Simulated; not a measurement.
# How far is this Ta2O5 from the hull?

The calculation used DFT PBE, scalar-relativistic, plane waves, PAW. Settings: cutoff 420 eV, Γ-centred meshes spaced at most about 0.3 Å⁻¹ (2π included), Gaussian smearing. No spin polarisation.

The zero of energy is the elements' standard structures at the same level (O₂ as a molecule); no fitted shifts are applied.

All energies are static (0 K, no zero-point motion). Spin–orbit coupling, which can matter for Ta, is left out.

The competitors are the elements and 7 reference phases of this chemical system (from databases or known types: Ta2O3, Ta2O5, Ta4O, Ta6O, TaO, TaO2, TaO3), relaxed at the same level; some compounds that the Crystallography Open Database lists (Ta2O, Ta3O8) aren't among them, so the margin is a lower bound.

The candidate was reached from: 5-connected net, bridging atoms on its edges.

Space group P6/mmm (No. 191). a = 6.619 Å, b = 6.619 Å, c = 3.901 Å, α = 90.00°, β = 90.00°, γ = 120.00°
| atom | site | symmetry | x | y | z |
| --- | --- | --- | --- | --- | --- |
| Ta | 2d | -6m2 | 0.3333 | 0.6667 | 0.5000 |
| O | 2c | -6m2 | 0.3333 | 0.6667 | 0.0000 |
| O | 3g | mmm | 0.0000 | 0.5000 | 0.5000 |

Question: Is it stable, and against what?

Answer: Not the lowest form: another structure of the same formula lies lower. Its formation energy is -2.770 eV/atom. The lowest competing phase at this composition is this:

```
phase    space group             source  share of atoms  ΔE_f (eV/atom)
Ta2O5  Pmmn (No. 59)  Materials Project          1.0000          -2.838
```

The candidate lies 68 meV/atom above this phase. Its margin to the true hull is at least that. The candidate matches no cell in the subsets of the Crystallography Open Database and the Materials Project at hand. Checks: imaginary modes on a 1×1×2 q mesh (to 43i cm⁻¹). So it is a saddle point, neither stable nor metastable. Shaken at random and relaxed again it fell by 6 meV/atom, so it probably isn't a firm minimum. The Crystallography Open Database lists this formula in another space group (No. 5, 15, 47, 49).
